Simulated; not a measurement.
All numbers below come from DFT PBE, scalar-relativistic, plane waves, PAW. All cells share a 420 eV cutoff and Γ-centred k meshes spaced at most about 0.3 Å⁻¹ (about 0.25 or finer for metals, 2π included). No spin polarisation.

Temperature and zero-point effects are left out.

Task: Order these relaxed structures of Ta₂CN₄ by energy, lowest first, with the energy over the lowest of them.
1.

```
CELL_PARAMETERS angstrom
-1.59946 2.09753 6.93241
1.59946 -2.09753 6.93241
1.59946 2.09753 -6.93241
ATOMIC_POSITIONS crystal
Ta 0.79960 0.29960 0.50000
Ta 0.20040 0.70040 0.50000
C 0.00000 0.00000 0.00000
N 0.69936 0.69936 0.00000
N 0.30064 0.30064 0.00000
N 0.91159 0.91159 0.00000
N 0.08841 0.08841 0.00000
```

2.

```
CELL_PARAMETERS angstrom
3.52214 0.00000 0.00000
-1.76107 3.05026 0.00000
0.00000 0.00000 7.69710
ATOMIC_POSITIONS crystal
Ta 0.33333 0.66667 0.15014
Ta 0.66667 0.33333 0.84986
C 0.00000 0.00000 0.50000
N 0.00000 0.00000 0.33951
N 0.00000 0.00000 0.66049
N 0.66667 0.33333 0.12350
N 0.33333 0.66667 0.87650
```

3.

```
CELL_PARAMETERS angstrom
0.00000 4.04393 4.04393
4.04393 0.00000 4.04393
4.04393 4.04393 0.00000
ATOMIC_POSITIONS crystal
Ta 0.62500 0.12500 0.12500
Ta 0.12500 0.12500 0.62500
Ta 0.12500 0.62500 0.12500
Ta 0.12500 0.12500 0.12500
C 0.50000 0.50000 0.50000
C 0.75000 0.75000 0.75000
N 0.39101 0.39101 0.82696
N 0.39101 0.82696 0.39101
N 0.82696 0.39101 0.39101
N 0.39101 0.39101 0.39101
N 0.85899 0.85899 0.42304
N 0.85899 0.42304 0.85899
N 0.85899 0.85899 0.85899
N 0.42304 0.85899 0.85899
```

Result: 1 (0 meV/atom), 2 (140 meV/atom), 3 (305 meV/atom). Forms: cell 1 Immm; cell 2 P-3m1; cell 3 Fd-3m. Counting N atoms around C and Ta (those within 1.25 times the shortest such distance or 1.15 times the sum of covalent radii, 1.27 where that leaves under three; a plus sign parts nearer from farther groups): cell 1 has Ta 6, C 2; cell 2 has Ta 4+3, C 2; cell 3 has Ta 6, C 4. All come from invented guesses.

These runs have no spin–orbit coupling, which can matter for Ta. Cells relaxed within their symmetry can be saddle points. Some structure types and database cells were kept out of the candidates from the start, so a known form may be missing.
